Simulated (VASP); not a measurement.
# GaAs: single point with PBE

The system is GaAs.

```
CELL_PARAMETERS angstrom
3.81014 0.00000 0.00000
0.00000 3.81014 0.00000
0.00000 0.00000 2.73891
ATOMIC_POSITIONS crystal
Ga 0.48963 0.49638 0.49838
As 0.00530 0.00310 0.50357
```

The cell was built by a generator and needn't be a form met in nature.

The cell isn't the ideal one: atoms moved at random, drawn with an rms of 0.05 Å.

| Property | Result |
| --- | --- |
| Program | VASP 6.6.1 |
| Task | single point |
| Functional | PBE |
| Potentials or basis | VASP PAW PBE potentials, release 64 (Ga_d, As) |
| Cutoff | 520 eV |
| k mesh | 7 × 7 × 10 |
| Occupations | fermi-dirac, width 0.05 eV |
| Spin | no spin polarisation |
| Further INCAR settings | ALGO = Normal; EDIFF = 1e-07; NBANDS = 16 |

```json
{
 "Pressure": "0.4 GPa",
 "Largest force": "0.196 eV/Å",
 "Band gap on the k mesh": "none (metal or under the smearing width)"
}
```

Forces in eV/Å, atoms in the order of the input:
```
Ga   0.179  0.079  0.009
As  -0.179 -0.079 -0.009
```

Stress tensor (GPa, compression positive):
```
 1.94  0.20 -0.01
 0.20  1.97  0.00
-0.01  0.00 -2.74
```

Levels at points of the mesh, in eV from the Fermi level:
```tsv
k point	band 5	band 6	band 7	band 8	band 9	band 10	band 11	band 12	band 13	band 14
(0.00, 0.00, 0.00)	-14.67	-13.36	-4.32	-2.68	-2.66	3.51	5.13	7.21	7.23	9.74
(0.00, 0.00, 0.50)	-14.69	-10.05	-5.84	-0.16	-0.14	0.25	0.91	7.03	7.05	7.06
```

Run time: 48 s on 1 thread of Intel(R) Xeon(R) Platinum 8559C (Emerald Rapids), with other jobs on the host, peak memory 0.27 GiB.
